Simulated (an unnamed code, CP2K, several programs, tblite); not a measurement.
Energy against volume for BeSe (NiAs type), at fixed shape and fractional coordinates, computed by several methods (PBE and r2SCAN, where shown, with plane waves in the unnamed code); the cell shown is that of r2SCAN. With free coordinates or axes held, a curve is too stiff, and on another method's shape its minimum isn't the method's own volume. It is hexagonal, P6_3/mmc (No. 194); a = 3.515 Å, c = 5.550 Å in the conventional setting, 14.84 Å³ an atom. Be has 6 Se at 2.46 Å; Se has 6 Be at 2.46 Å. Spin-unpolarised throughout. Whether this structure exists isn't addressed. Energies count from each curve's lowest point; fits are third-order Birch-Murnaghan.

```xyz
4
Lattice="3.5145 0.0000 0.0000 -1.7573 3.0437 0.0000 0.0000 0.0000 5.5495" Properties=species:S:1:pos:R:3 pbc="T T T"
Be    0.0000    0.0000    0.0000
Be    0.0000    0.0000    2.7748
Se    0.0000    2.0291    1.3874
Se    1.7573    1.0146    4.1622
```

Question: GFN1-xTB (tblite), on the shape of the cell shown, as a cluster of 72 atoms at the zone centre, gives
```tsv
V (Å³/atom)	E (meV/atom)
13.060	130.34
13.950	40.95
14.841	1.65
15.731	0.00
16.622	26.68
```
What equilibrium volume and bulk modulus follow?

Answer: V₀ = 15.32 Å³ an atom and B₀ = 99 GPa.

PBE/DZVP (CP2K), on the shape of the cell shown:

| V (Å³/atom) | E (meV/atom) |
| --- | --- |
| 13.060 | 101.29 |
| 13.950 | 32.73 |
| 14.841 | 0.00 |
| 15.731 | 15.58 |
| 16.622 | 50.68 |

The points scatter about a smooth fit, a numerical artefact, so no fit is quoted.

Question: PBE, on the shape of its own relaxed cell, gives
```tsv
V (Å³/atom)	E (meV/atom)
13.983	16.52
14.429	3.94
14.875	0.00
15.322	3.48
15.768	13.37
```
What equilibrium volume and bulk modulus follow?

Answer: V₀ = 14.88 Å³ an atom and B₀ = 89 GPa.

PBE/SZV (CP2K), on the shape of the cell shown:
```
V (Å³/atom)  E (meV/atom)
     13.060        661.53
     13.950        414.13
     14.841        224.03
     15.731         96.27
     16.622          0.00
```
This method gives a far smaller gap than DFT in a full basis, or none.
The lowest point is an end point, so the minimum isn't bracketed.

GFN2-xTB (tblite), on the shape of the cell shown, as a cluster of 72 atoms at the zone centre:
```
V (Å³/atom)  E (meV/atom)
     13.060        547.49
     13.950        332.81
     14.841        183.35
     15.731         75.47
     16.622          0.00
```
The lowest point is an end point, so the minimum isn't bracketed.

Spin-orbit coupling is left out.

Wall times, where recorded: PBE single point in the unnamed code (5 runs, 4 atoms), 1.1 to 1.3 s each on 2 threads. They ran on Arm Neoverse V2. The times give a sense of scale. The hosts were shared with other jobs. The unnamed code was a development build.
